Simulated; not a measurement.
## Trial structures of In₂GaN: starts and ends

The calculation used an electronic-structure code, DFT PBE, scalar-relativistic, plane waves, PAW. All cells share a 420 eV cutoff and Γ-centred k meshes spaced at most about 0.3 Å⁻¹ (about 0.25 or finer for metals, 2π included). No spin polarisation in the final relaxations.

Each guess was relaxed in cell and atoms at zero pressure, within the symmetry of its start. Temperature and zero-point effects are left out. Coordination counts Ga or In atoms around N (for each partner element, those within 1.25 times its shortest distance or 1.15 times the sum of covalent radii, where it is the nearest in units of that sum or under 1.3; the shortest distance is added where it is long for a bond).

```
guess     made from  start group  V start (Å³/atom)  end group  V end (Å³/atom)  coordination at the end  gap on mesh (eV)  E over the lowest end (meV/atom)
    1   Li2NiN type       P6/mmm               19.7     P6/mmm             24.1                      N 2                 0                               171
    2  Zn2CuNi type       P4/mmm               18.5     P4/mmm             18.3           N 8 from 2.6 Å                 0                               228
    3  AgSbTe2 type       P4/mmm               18.6     P4/mmm             18.9           N 6 from 2.7 Å                 0                               353
    4   random cell         R-3m               22.3          ?                ?                        ?                 ?                                 ?
    5  NbInSe2 type        P-6m2               18.4      P-6m2             18.9                      N 6                 0                                 0
```

Guess 4 as it starts:

```
CELL_PARAMETERS angstrom
2.08992 1.20662 5.90526
-2.08992 1.20662 5.90526
0.00000 -2.41324 5.90526
ATOMIC_POSITIONS crystal
In 0.13125 0.13125 0.13125
In 0.86875 0.86875 0.86875
Ga 0.50000 0.50000 0.50000
N 0.00000 0.00000 0.00000
```

Question: Predict the end of this guess and its energy over the lowest end.

Answer: It ends in space group R-3m (No. 166), with a = 4.991 Å, c = 16.982 Å, 30.5 Å³/atom and no gap. It lies 0.45 eV/atom over the lowest end, above guess 3 and so the highest of the set. Counting Ga or In atoms around N, this end has N 2 and the lowest (guess 5) has N 6.

```
In Ga N
1.0
     2.49551    1.44078    5.66075
    -2.49551    1.44078    5.66075
     0.00000   -2.88156    5.66075
In Ga N
2 1 1
Direct
  0.11749 0.11749 0.11749
  0.88251 0.88251 0.88251
  0.50000 0.50000 0.50000
  0.00000 0.00000 0.00000
```

Formation energies are uncorrected and refer to the elements' standard structures at the same level (N₂ as a molecule).

Question: Is the lowest end bound against the elements?

Answer: No: its formation energy is +0.37 eV/atom. It can't be a ground state, since the elements alone are lower.

A magnetic state wasn't ruled out in cells without spin, among them P-6m2, P4/mmm at 18.3 Å³/atom, R-3m. Cells relaxed within their symmetry can be saddle points. A lower structure may well exist outside this small set. Some structure types and database cells were kept out of the candidates from the start, so a known form may be missing.

Run times: 5 of the runs behind this (PBE cell relaxation; inputs of 4 atoms) took 67 s to 3.4 min of wall time each (median 2.3 min), on one thread of Arm Neoverse V2. Launch command: `dft run input.yaml --threads 1 --pin off --max-ram 2560MiB --backend cpu --events-out ev --progress --plain --runs-dir out`. The hosts were shared, and the program was a development build.
